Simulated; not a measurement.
Method: DFT PBE, scalar-relativistic, plane waves, PAW. All cells share a 420 eV cutoff and Γ-centred k meshes spaced at most about 0.3 Å⁻¹ (about 0.25 or finer for metals, 2π included). No spin polarisation in the final relaxations.

All energies are static (0 K, no zero-point motion).

Two relaxed structures of Zn₂SiN:

A.

```
Zn Si N
1.0
     3.91631    0.00000    0.00000
    -1.95815    3.39162    0.00000
     0.00000    0.00000    4.95808
Zn Si N
2 1 1
Direct
  0.66667 0.33333 0.50000
  0.33333 0.66667 0.00000
  0.66667 0.33333 0.00000
  0.33333 0.66667 0.50000
```

B.

```
Zn Si N
1.0
     3.40606    0.00000    0.00000
     0.00000    3.40606    0.00000
     0.00000    0.00000    4.80070
Zn Si N
2 1 1
Direct
  0.00000 0.00000 0.50000
  0.50000 0.50000 0.00000
  0.00000 0.00000 0.00000
  0.50000 0.50000 0.50000
```

**Question.** Which would you expect to be lower, and how large is the difference?

**Answer.** B is lower, by 32 meV/atom. A has space group P-6m2 (No. 187), 16.5 Å³/atom and no gap on its mesh; B has space group P4/mmm (No. 123), 13.9 Å³/atom and no gap. Counting Si or Zn atoms around N (for each partner element, those within 1.25 times its shortest distance or 1.15 times the sum of covalent radii, where it is the nearest in units of that sum or under 1.3; the shortest distance is added where it exceeds 1.18 times the sum of covalent radii), A has N 5 and B has N 6 from 2.4 Å. The denser one is the lower, and pressure would at first widen the difference. Even the lower one lies +0.91 eV/atom against the reference forms of the elements (uncorrected), so neither is stable at this level. In A, Zn on its first site is surrounded by 3 N at 2.26 Å and 2 Si at 2.48 Å; around Si lie 3 Zn at 2.26 Å and 2 Zn at 2.48 Å; N is surrounded by 3 Zn at 2.26 Å and 2 Zn at 2.48 Å; 1 more site not described. In B, Zn on its first site has 2 Si at 2.40 Å and 4 N at 2.41 Å; Si is surrounded by 6 Zn at 2.40–2.41 Å; around N lie 6 Zn at 2.40–2.41 Å; 1 more site not described. Both come from invented guesses. A third cell relaxed alike, in P-4m2, lies 0.50 eV/atom below the lower of the two.

In P-6m2, P4/mmm an odd number of electrons in the primitive cell allows no gap without spin; a larger cell or a magnetic state could open one. Cells relaxed within their symmetry can be saddle points.

Run times: 3 of the runs behind this (PBE cell relaxation; inputs of 4 atoms) took 3.2 to 7 min of wall time each, on one thread of Intel Xeon at 2.5 GHz (Skylake/Cascade Lake). Launch command: `dft run input.yaml --threads 1 --pin off --max-ram 2560MiB --backend cpu --events-out ev --progress --plain --runs-dir out`. The hosts were shared with other jobs. The program was a development build.
